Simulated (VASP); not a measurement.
AlAs (zincblende): a PBE dielectric-response calculation in VASP

INCAR

```
LEPSILON = .TRUE.
GGA = PE
NBANDS = 11
LREAL = .FALSE.
LWAVE = .FALSE.
NSW = 0
EDIFF = 1E-8
ISIF = 2
ISMEAR = 0
NELM = 120
LCHARG = .FALSE.
SIGMA = 0.01
LASPH = .TRUE.
ENCUT = 520
IBRION = -1
PREC = Accurate
```

KPOINTS

```
KPOINTS created by Atomic Simulation Environment
0
Gamma
10 10 10
0 0 0
```

POSCAR

```
Al As
 1.0000000000000000
    -0.0000000000000000    2.8389246377092618    2.8389246377092618
     2.8389246377092618    0.0000000000000000    2.8389246377092618
     2.8389246377092618    2.8389246377092618    0.0000000000000000
 Al  As
   1   1
Cartesian
  0.0000000000000000  0.0000000000000000  0.0000000000000000
  1.4194623188546309  1.4194623188546309  1.4194623188546309
```

VASP ran with the recommended PBE PAW datasets (8 valence electrons in the cell).

From OUTCAR

```
k-points           NKPTS =     47   k-points in BZ     NKDIM =     47   number of bands    NBANDS=     11

   NELECT =       8.0000    total number of electrons

   dimension x,y,z NGX =    30 NGY =   30 NGZ =   30
   dimension x,y,z NGXF=    60 NGYF=   60 NGZF=   60

  energy-cutoff  :      520.00
  volume of cell :       45.76
      direct lattice vectors                 reciprocal lattice vectors
     0.000000000  2.838924638  2.838924638    -0.176123027  0.176123027  0.176123027
     2.838924638  0.000000000  2.838924638     0.176123027 -0.176123027  0.176123027
     2.838924638  2.838924638  0.000000000     0.176123027  0.176123027 -0.176123027

 k-points in reciprocal lattice and weights: KPOINTS created by Atomic Simulation Env
   0.00000000  0.00000000  0.00000000       0.001
   0.10000000  0.00000000  0.00000000       0.008
   0.20000000  0.00000000  0.00000000       0.008
   0.30000000  0.00000000  0.00000000       0.008
   0.40000000  0.00000000  0.00000000       0.008
   0.50000000  0.00000000  0.00000000       0.004
   0.10000000  0.10000000  0.00000000       0.006
   0.20000000  0.10000000  0.00000000       0.024
   ...

 E-fermi :   3.8615

 k-point     1 :       0.0000    0.0000    0.0000
  band No.  band energies     occupation
      1      -8.0023      2.00000
      2       3.8121      2.00000
      3       3.8121      2.00000
      4       3.8122      2.00000
      5       5.8018      0.00000
      6       8.0845      0.00000
      7       8.0845      0.00000
      8       8.0845      0.00000
      9      12.6349      0.00000
     10      12.8064      0.00000
     11      12.8064      0.00000

 k-point     2 :       0.1000    0.0000    0.0000
  band No.  band energies     occupation
      1      -7.9050      2.00000
      2       2.7787      2.00000
      3       3.7055      2.00000
      4       3.7055      2.00000
      5       6.4464      0.00000
      6       8.2747      0.00000
      7       8.2747      0.00000
      8       8.2841      0.00000
      9      12.3553      0.00000
     10      12.3553      0.00000
     11      13.1476      0.00000

 k-point     3 :       0.2000    0.0000    0.0000
  band No.  band energies     occupation
      1      -7.6261      2.00000
      2       1.1965      2.00000
      3       3.4650      2.00000
      4       3.4650      2.00000
      5       6.5353      0.00000
      6       8.6214      0.00000
      7       8.6214      0.00000
      8       9.4477      0.00000
      9      11.9824      0.00000
     10      11.9824      0.00000
     11      13.4215      0.00000

 k-point     4 :       0.3000    0.0000    0.0000
  band No.  band energies     occupation
      1      -7.2154      2.00000
      2      -0.2445      2.00000
      3       3.2207      2.00000
      4       3.2207      2.00000
      5       6.2396      0.00000
      6       8.7012      0.00000
      7       8.7012      0.00000
      8      10.9212      0.00000
      9      12.4704      0.00000
     10      12.4704      0.00000
     11      13.0582      0.00000

 k-point     5 :       0.4000    0.0000    0.0000
  band No.  band energies     occupation
      1      -6.7963      2.00000
      2      -1.3074      2.00000
      3       3.0522      2.00000
      4       3.0522      2.00000
      5       6.0055      0.00000
      6       8.5628      0.00000
      7       8.5628      0.00000
      8      11.5437      0.00000
      9      13.7694      0.00000
     10      13.7694      0.00000
     11      13.8181      0.00000

 k-point     6 :       0.5000    0.0000    0.0000
  band No.  band energies     occupation
      1      -6.6023      2.00000
      2      -1.7195      2.00000
      3       2.9932      2.00000
      4       2.9932      2.00000
      5       5.9223      0.00000
      6       8.4861      0.00000
      7       8.4861      0.00000
      8      11.5461      0.00000
      9      14.9329      0.00000
     10      15.3322      0.00000
     11      15.3322      0.00000

 k-point     7 :       0.1000    0.1000    0.0000
  band No.  band energies     occupation
      1      -7.8724      2.00000
      2       2.7989      2.00000
      3       3.4746      2.00000
      4       3.4746      2.00000
      5       6.8610      0.00000
      6       7.6446      0.00000
      7       8.6199      0.00000
      8       8.6199      0.00000
      9      11.5741      0.00000
     10      12.9809      0.00000
     11      13.3668      0.00000

 k-point     8 :       0.2000    0.1000    0.0000
  band No.  band energies     occupation
      1      -7.6532      2.00000
      2       1.5887      2.00000
      3       3.1691      2.00000
      4       3.2624      2.00000
      5       7.1787      0.00000
      6       7.7356      0.00000
      7       9.1231      0.00000
      8       9.2849      0.00000
      9      11.1273      0.00000
     10      12.8754      0.00000
     11      14.1405      0.00000

 k-point     9 :       0.3000    0.1000    0.0000
  band No.  band energies     occupation
      1      -7.2830      2.00000
      2       0.1908      2.00000
      3       2.9209      2.00000
      4       2.9455      2.00000
      5       6.9012      0.00000
      6       8.2506      0.00000
      7       9.3275      0.00000
      8       9.7785      0.00000
      9      11.9851      0.00000
     10      13.1741      0.00000
     11      13.8827      0.00000

 k-point    10 :       0.4000    0.1000    0.0000
  band No.  band energies     occupation
      1      -6.8544      2.00000
      2      -0.9666      2.00000
      3       2.6143      2.00000
      4       2.7959      2.00000
      5       6.6562      0.00000
      6       8.2932      0.00000
      7       9.1448      0.00000
      8      10.7771      0.00000
      9      12.8823      0.00000
     10      14.2614      0.00000
     11      14.3106      0.00000

 k-point    11 :       0.5000    0.1000    0.0000
  band No.  band energies     occupation
      1      -6.5636      2.00000
      2      -1.5999      2.00000
      3       2.3743      2.00000
      4       2.8142      2.00000
      5       6.5423      0.00000
      6       8.2575      0.00000
      7       8.9022      0.00000
      8      11.7898      0.00000
      9      13.3758      0.00000
     10      15.2239      0.00000
     11      15.2899      0.00000

 k-point    12 :      -0.4000    0.1000    0.0000
  band No.  band energies     occupation
      1      -6.6302      2.00000
      2      -1.4621      2.00000
      3       2.2768      2.00000
      4       2.9675      2.00000
      5       6.5831      0.00000
      6       8.3869      0.00000
      7       8.7793      0.00000
      8      11.8290      0.00000
      9      13.4021      0.00000
     10      13.7597      0.00000
     11      15.2182      0.00000

 k-point    13 :      -0.3000    0.1000    0.0000
  band No.  band energies     occupation
      1      -6.9962      2.00000
      2      -0.6192      2.00000
      3       2.3490      2.00000
      4       3.2225      2.00000
      5       6.7687      0.00000
      6       8.6452      0.00000
      7       8.7616      0.00000
      8      10.8918      0.00000
      9      11.9681      0.00000
     10      13.4035      0.00000
     11      14.6519      0.00000

 k-point    14 :      -0.2000    0.1000    0.0000
  band No.  band energies     occupation
      1      -7.4209      2.00000
      2       0.6312      2.00000
      3       2.6107      2.00000
      4       3.5117      2.00000
      5       7.0352      0.00000
      6       8.6287      0.00000
      7       8.6365      0.00000
      8       9.8418      0.00000
      9      11.2957      0.00000
     10      12.8367      0.00000
     11      14.2377      0.00000

 k-point    15 :      -0.1000    0.1000    0.0000
  band No.  band energies     occupation
      1      -7.7467      2.00000
      2       1.9363      2.00000
      3       3.1061      2.00000
      4       3.7172      2.00000
      5       6.9941      0.00000
      6       8.1380      0.00000
      7       8.3366      0.00000
      8       9.1816      0.00000
      9      11.5564      0.00000
     10      12.3932      0.00000
     11      13.9014      0.00000

 k-point    16 :       0.2000    0.2000    0.0000
  band No.  band energies     occupation
      1      -7.4981      2.00000
      2       1.3165      2.00000
      3       2.8077      2.00000
      4       2.8077      2.00000
      5       6.8028      0.00000
      6       7.8228      0.00000
      7       9.8639      0.00000
      8       9.8639      0.00000
      9      10.6886      0.00000
     10      13.5038      0.00000
     11      15.0324      0.00000

 ...

 MACROSCOPIC STATIC DIELECTRIC TENSOR (including local field effects in DFT)
 ------------------------------------------------------
           9.499343    -0.000000    -0.000000
          -0.000000     9.499343     0.000000
          -0.000000    -0.000000     9.499343

 BORN EFFECTIVE CHARGES (including local field effects) (in |e|, cummulative output)
 ---------------------------------------------------------------------------------
 ion    1
    1     2.13068     0.00000     0.00000
    2     0.00000     2.13068     0.00000
    3    -0.00000     0.00000     2.13068
 ion    2
    1    -2.13068     0.00000     0.00000
    2     0.00000    -2.13068     0.00000
    3     0.00000    -0.00000    -2.13068

  Total        0.5917727      0.5917727      0.5917727     -0.0000000      0.0000000     -0.0000000
  in kB       20.7192454     20.7192454     20.7192454     -0.0000000      0.0000000     -0.0000000
  external PRESSURE =      20.7192454 kB  Pullay stress =       0.0000000 kB

 POSITION                                       TOTAL-FORCE (eV/Angst)
 -----------------------------------------------------------------------------------
      0.00000      0.00000      0.00000        -0.000000     -0.000000     -0.000000
      1.41946      1.41946      1.41946         0.000000      0.000000      0.000000
 -----------------------------------------------------------------------------------
    total drift:                               -0.000000     -0.000000     -0.000000

  FREE ENERGIE OF THE ION-ELECTRON SYSTEM (eV)
  ---------------------------------------------------
  free  energy   TOTEN  =        -9.3809960231 eV

  energy  without entropy=       -9.3809960231  energy(sigma->0) =       -9.38099602
```

- ε∞ with local fields (xx, yy, zz): 9.50, 9.50, 9.50
- mean Born charge by atom, in the order of the cell: 2.13, -2.13 e
